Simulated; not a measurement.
# W started on a Zn site in wurtzite ZnO, 96 atoms, charge −1

Level of theory: DFT, PBEsol, PAW, plane waves.

Command:

```sh
dft run in.yaml --threads 8 --pin off --max-ram 118750MiB --runs-dir r --events-out ev --progress --plain --backend cuda --devices 0, --max-vram 170GiB
```

The input less its lattice and atoms (starting moments on atoms near the defect: 1 μB in all):

```yaml
crystal:
  symmetry: { detect: false }
kpoints:
  mp_grid: { grid: [1, 1, 1], shift: [0.25, 0.25, 0.25] }
hamiltonian:
  xc: pbesol
total_charge: -1
magnetization:
  spin_polarized: true
scf:
  occupations: { method: fermi_dirac, width: 0.01 }
relax:
  f_tol: 0.03
  max_steps: 80
  escape_saddle: false
  adjacent_minimum: "off"
output:
  forces: true
  eigenvalues: true
  populations: true
  charged_corrections: { epsilon: 8.3 }
```

Start:

```xyz
96
Lattice="9.6898 0.0000 0.0000 0.0000 11.1888 0.0000 0.0000 0.0000 10.4290" Properties=species:S:1:pos:R:3 pbc="T T T"
Zn    1.6423    0.9292    2.6121
Zn    1.6215    0.9106    7.7985
Zn    0.0205    3.7127    2.6183
Zn    9.6895    3.7498    7.8003
Zn    4.8520    0.9349    2.6067
Zn    4.8506    0.9333    7.8319
Zn    3.2251    3.7447    2.6058
Zn    3.2193    3.7527    7.7891
Zn    1.6565    6.5307    2.5887
Zn    1.6372    6.5218    7.8298
Zn    0.0028    9.3237    2.5904
Zn    9.6815    9.3182    7.8219
Zn    8.0785    0.9383    2.6463
Zn    8.0754    0.9300    7.8127
Zn    6.4700    3.7498    2.6042
Zn    6.4407    3.7038    7.8368
Zn    4.8040    6.5666    2.5941
Zn    4.8491    6.5523    7.7793
Zn    3.2430    9.3322    2.6301
Zn    3.2565    9.3413    7.8232
Zn    8.0886    6.5132    2.6036
Zn    8.0771    6.5120    7.8358
Zn    6.4699    9.3324    2.5838
Zn    6.4559    9.2970    7.7885
Zn    9.6850    1.9002    5.1996
Zn    9.6898    1.9279   10.4273
Zn    3.2562    1.8801    5.2343
Zn    3.2180    1.8925    0.0286
Zn    1.6423    4.6583    5.1812
Zn    1.5989    4.6670   10.4281
Zn    9.6487    7.4854    5.2138
Zn    9.6623    7.4818   10.3826
Zn    6.4644    1.8217    5.2108
Zn    6.4561    1.8432   10.4058
Zn    4.8630    4.6529    0.0212
Zn    3.2012    7.4338    5.2604
Zn    3.2652    7.4649    0.0134
Zn    1.5775   10.2457    5.2232
Zn    1.6318   10.2399   10.4067
Zn    8.0418    4.6535    5.1703
Zn    8.0473    4.7053   10.4239
Zn    6.4853    7.4932    5.1945
Zn    6.4435    7.4916    0.0028
Zn    4.8678   10.2170    5.2039
Zn    4.8545   10.2427    0.0271
Zn    8.0575   10.2424    5.2399
Zn    8.0929   10.2469   10.4226
O     9.6864    1.8617    1.9646
O     9.6692    1.8881    7.1768
O     3.2710    1.8498    1.9538
O     3.2363    1.8444    7.1857
O     1.6162    4.6453    2.0084
O     1.6224    4.6841    7.1800
O     0.0222    7.4699    1.9634
O     0.0049    7.4463    7.1676
O     6.4601    1.8876    1.9720
O     6.4580    1.9010    7.1718
O     4.8421    4.6702    2.0223
O     4.8635    4.6523    7.1733
O     3.2409    7.5027    1.9807
O     3.2185    7.4660    7.1732
O     1.5982   10.2340    1.9530
O     1.5965   10.2751    7.2009
O     8.0809    4.6379    1.9873
O     8.1092    4.6955    7.2153
O     6.4329    7.4693    1.9666
O     6.4644    7.4386    7.1835
O     4.8577   10.2264    1.9227
O     4.8229   10.2336    7.2057
O     8.0940   10.2521    1.9703
O     8.0633   10.2125    7.2127
O     1.6134    0.9183    4.6069
O     1.5911    0.9496    9.8142
O     9.6750    3.7259    4.5814
O     9.6696    3.7316    9.8038
O     4.8277    0.9308    4.5696
O     4.8238    0.9377    9.7996
O     3.2681    3.7277    4.5190
O     3.2288    3.7396    9.7945
O     1.5972    6.5536    4.5793
O     1.6101    6.5293    9.7895
O     0.0414    9.3481    4.5648
O     0.0188    9.3024    9.7777
O     8.0767    0.9455    4.6016
O     8.0544    0.9547    9.7701
O     6.4624    3.7525    4.5892
O     6.4421    3.7200    9.8082
O     4.8393    6.5286    4.5887
O     4.8792    6.5231    9.7702
O     3.2159    9.3227    4.5680
O     3.2571    9.3411    9.7542
O     8.1053    6.5456    4.5987
O     8.0631    6.5303    9.8235
O     6.4673    9.3770    4.5947
O     6.4336    9.3288    9.8114
W     4.8400    4.6746    5.2009
```

Steps:

```json
{"step": "start", "energy less the first (eV)": "0.000", "largest force component (eV/Å)": "1.323"}
{"step": "1", "energy less the first (eV)": "-0.691", "largest force component (eV/Å)": "1.106"}
{"step": "2", "energy less the first (eV)": "-1.341", "largest force component (eV/Å)": "0.392"}
{"step": "3", "energy less the first (eV)": "-1.429", "largest force component (eV/Å)": "0.321"}
{"step": "4", "energy less the first (eV)": "-1.495", "largest force component (eV/Å)": "0.197"}
{"step": "5", "energy less the first (eV)": "-1.497", "largest force component (eV/Å)": "0.407"}
{"step": "6", "energy less the first (eV)": "-1.513", "largest force component (eV/Å)": "0.122"}
{"step": "7", "energy less the first (eV)": "-1.515", "largest force component (eV/Å)": "0.020"}
{"step": "8", "energy less the first (eV)": "-1.515", "largest force component (eV/Å)": "0.021"}
```

End:

```
Zn O W
1.0
     9.68977    0.00000    0.00000
     0.00000   11.18878    0.00000
     0.00000    0.00000   10.42904
Zn O W
47 48 1
Direct
  0.16611 0.08394 0.25008
  0.16509 0.08113 0.75179
  0.99988 0.33342 0.25098
  0.00014 0.33194 0.75251
  0.49986 0.08232 0.25011
  0.49997 0.08062 0.75296
  0.33453 0.33226 0.25121
  0.33017 0.32853 0.74958
  0.16660 0.58354 0.24737
  0.16472 0.58125 0.75143
  0.99996 0.83352 0.24933
  0.99975 0.83169 0.74974
  0.83374 0.08382 0.25014
  0.83498 0.08132 0.75209
  0.66510 0.33237 0.25153
  0.66980 0.32876 0.74979
  0.49988 0.58859 0.22616
  0.50013 0.58048 0.74518
  0.33200 0.83463 0.24881
  0.33294 0.83476 0.75092
  0.83320 0.58349 0.24706
  0.83498 0.58124 0.75129
  0.66789 0.83428 0.24877
  0.66725 0.83474 0.75090
  0.00020 0.16849 0.50179
  0.00046 0.16605 0.00140
  0.33582 0.16239 0.50313
  0.33339 0.16583 0.00128
  0.16780 0.41691 0.50148
  0.16759 0.41509 0.00185
  0.00026 0.66757 0.49895
  0.00031 0.66649 0.99980
  0.66450 0.16218 0.50359
  0.66726 0.16583 0.00154
  0.50035 0.41447 0.99740
  0.31893 0.67479 0.50536
  0.33255 0.66688 0.99337
  0.16473 0.92022 0.49974
  0.16614 0.91645 0.00036
  0.83211 0.41742 0.50172
  0.83327 0.41506 0.00186
  0.68144 0.67424 0.50522
  0.66824 0.66691 0.99302
  0.50048 0.91455 0.49981
  0.50032 0.91626 0.00115
  0.83578 0.92007 0.49964
  0.83454 0.91639 0.00043
  0.99980 0.16766 0.19055
  0.99999 0.16619 0.69056
  0.33370 0.16746 0.19113
  0.33306 0.16269 0.69112
  0.16852 0.41536 0.19224
  0.16664 0.41495 0.68962
  0.99993 0.66663 0.18900
  0.00002 0.66497 0.68792
  0.66608 0.16751 0.19146
  0.66693 0.16284 0.69146
  0.49982 0.41718 0.18865
  0.49998 0.40663 0.67635
  0.33008 0.66906 0.18375
  0.33193 0.66621 0.69199
  0.16586 0.91776 0.18955
  0.16592 0.91549 0.68864
  0.83106 0.41519 0.19227
  0.83360 0.41476 0.68981
  0.66956 0.66882 0.18342
  0.66785 0.66636 0.69193
  0.49997 0.91594 0.19027
  0.50001 0.91517 0.68866
  0.83393 0.91771 0.18964
  0.83400 0.91591 0.68852
  0.16700 0.08681 0.43967
  0.16695 0.08326 0.94058
  0.99995 0.33564 0.44093
  0.00046 0.33306 0.94143
  0.50028 0.08085 0.43926
  0.50041 0.08314 0.94159
  0.34758 0.33414 0.44742
  0.33378 0.33244 0.93779
  0.16572 0.58214 0.43714
  0.16604 0.58110 0.93984
  0.00035 0.83389 0.43889
  0.00036 0.83251 0.93884
  0.83324 0.08689 0.43975
  0.83377 0.08333 0.94088
  0.65282 0.33382 0.44792
  0.66700 0.33237 0.93811
  0.49956 0.60731 0.42371
  0.50028 0.58081 0.93448
  0.33119 0.83547 0.43868
  0.33359 0.83423 0.93925
  0.83529 0.58225 0.43666
  0.83478 0.58097 0.93982
  0.66950 0.83525 0.43855
  0.66708 0.83435 0.93929
  0.50028 0.45285 0.48826
```

Self-consistency was reached.

Time: 11 s of wall time on one NVIDIA GB200 with 8 processor threads, on a host shared with other runs; peak host memory 2.2 GiB.

(1) How much energy did the relaxation gain, and which atom moved most?

The moment started at 1 μB and ended at 3.0 μB; no other spin state is shown. The one k point has no symmetry partners, which can distort the end along one axis.

## Answers

(1) 1.51 eV in 8 steps, from a start with small random displacements; atom 96 (W) moved 0.41 Å, the median atom 0.04 Å (drift of the whole cell removed).
